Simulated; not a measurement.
Method: DFT PBE, scalar-relativistic, plane waves, PAW. All cells share a 420 eV cutoff and Γ-centred k meshes spaced at most about 0.3 Å⁻¹ (about 0.25 or finer for metals, 2π included). No spin polarisation in the final relaxations.

Temperature and zero-point effects are left out. All come from trial cells, and lower structures may exist.

Question: These unrelaxed guesses for Ti2Al3N5 are each relaxed within their symmetry. Order them by the energy at which they end, lowest first.
A.

```
Ti Al N
1.0
     1.64895    0.95202   13.46358
    -1.64895    0.95202   13.46358
     0.00000   -1.90404   13.46358
Ti Al N
2 3 5
Direct
  0.10000 0.10000 0.10000
  0.90000 0.90000 0.90000
  0.70000 0.70000 0.70000
  0.30000 0.30000 0.30000
  0.50000 0.50000 0.50000
  0.40000 0.40000 0.40000
  0.00000 0.00000 0.00000
  0.60000 0.60000 0.60000
  0.20000 0.20000 0.20000
  0.80000 0.80000 0.80000
```

B.

```
Ti Al N
1.0
    -1.64895    1.64895   11.65981
     1.64895   -1.64895   11.65981
     1.64895    1.64895  -11.65981
Ti Al N
2 3 5
Direct
  0.80000 0.80000 0.00000
  0.20000 0.20000 0.00000
  0.40000 0.40000 0.00000
  0.00000 0.00000 0.00000
  0.60000 0.60000 0.00000
  0.90000 0.90000 0.00000
  0.50000 0.50000 0.00000
  0.10000 0.10000 0.00000
  0.70000 0.70000 0.00000
  0.30000 0.30000 0.00000
```

C.

```
Ti Al N
1.0
    -1.64895    1.64895   11.65981
     1.64895   -1.64895   11.65981
     1.64895    1.64895  -11.65981
Ti Al N
2 3 5
Direct
  0.90000 0.90000 0.00000
  0.10000 0.10000 0.00000
  0.50000 0.50000 0.00000
  0.70000 0.70000 0.00000
  0.30000 0.30000 0.00000
  0.00000 0.00000 0.00000
  0.60000 0.60000 0.00000
  0.20000 0.20000 0.00000
  0.80000 0.80000 0.00000
  0.40000 0.40000 0.00000
```

Answer: B (ends in I4/mmm, 0 meV/atom), A (ends in R-3m, 53 meV/atom), C (ends in I4/mmm, 96 meV/atom).

Cells relaxed within their symmetry can be saddle points. Some types were kept out of the candidates beforehand, so the set may lack a known form.

Cost: 3 of the runs behind this (PBE cell relaxation; inputs of 10 atoms) took 38 s to 1.7 min of wall time each, on 4 threads of various Arm Neoverse and Intel Xeon processors. Launch command: `dft run input.yaml --threads 4 --pin off --max-ram 8192MiB --backend cpu --events-out ev --progress --plain --runs-dir out`. The hosts were shared, and the program was a development build.
